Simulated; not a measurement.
All numbers below come from DFT PBE, scalar-relativistic, plane waves, PAW. All cells share a 420 eV cutoff and Γ-centred k meshes spaced at most about 0.3 Å⁻¹ (about 0.25 or finer for metals, 2π included). No spin polarisation.

All energies are static (0 K, no zero-point motion).

Two relaxed structures of Hf2Bi3O2:

A.

```
CELL_PARAMETERS angstrom
5.53806 0.00000 0.00000
-2.76903 4.79610 0.00000
0.00000 0.00000 7.86526
ATOMIC_POSITIONS crystal
Hf 0.00000 0.00000 0.00000
Hf 0.00000 0.00000 0.50000
Bi 0.33333 0.66667 0.00000
Bi 0.66667 0.33333 0.50000
Bi 0.66667 0.33333 0.00000
O 0.00000 0.00000 0.25219
O 0.00000 0.00000 0.74781
```

B.

```
CELL_PARAMETERS angstrom
1.54158 -15.88158 0.00000
1.54158 15.88158 0.00000
0.00000 0.00000 3.09933
ATOMIC_POSITIONS crystal
Hf 0.81205 0.18795 0.00000
Hf 0.18795 0.81205 0.00000
Bi 0.39202 0.60798 0.50000
Bi 0.60798 0.39202 0.50000
Bi 0.00000 0.00000 0.00000
O 0.29260 0.70740 0.50000
O 0.70740 0.29260 0.50000
```

Task: Which would you expect to be lower, and how large is the difference?

Result: B is lower, by 113 meV/atom. A has space group P-6m2 (No. 187), 29.8 Å³/atom and no gap on its mesh; B has space group Cmmm (No. 65), 21.7 Å³/atom and no gap. Counting Bi or Hf atoms around O (for each partner element, those within 1.25 times its shortest distance or 1.15 times the sum of covalent radii, where it is the nearest in units of that sum or under 1.3), A has O 2 and B has O 4. The denser one is the lower, and pressure would at first widen the difference. In A, Hf on its first site is surrounded by 2 O at 1.98 Å and 6 Bi at 3.20 Å; Bi on its first site has 3 Hf at 3.20 Å, 3 Bi at 3.20 Å and 6 O at 3.76 Å; O has 2 Hf at 1.95–1.98 Å and 9 Bi at 3.74–3.76 Å; 3 more sites not described. In B, Hf has 4 O at 2.27 Å, 4 Hf at 3.08–3.10 Å and 4 Bi at 3.35 Å; Bi on a site of symmetry m2m is surrounded by 4 Bi at 3.08–3.10 Å, 1 O at 3.16 Å and 4 Hf at 3.35 Å; around O lie 4 Hf at 2.27 Å, 6 O at 3.08–3.11 Å and 1 Bi at 3.16 Å; 1 more site not described. Both come from invented guesses.

These runs have no spin–orbit coupling, which can matter for Bi and Hf. In P-6m2, Cmmm an odd number of electrons in the primitive cell allows no gap without spin; a larger cell or a magnetic state could open one. A magnetic state wasn't ruled out in cells without spin, among them P-6m2, Cmmm. Cells relaxed within their symmetry can be saddle points.
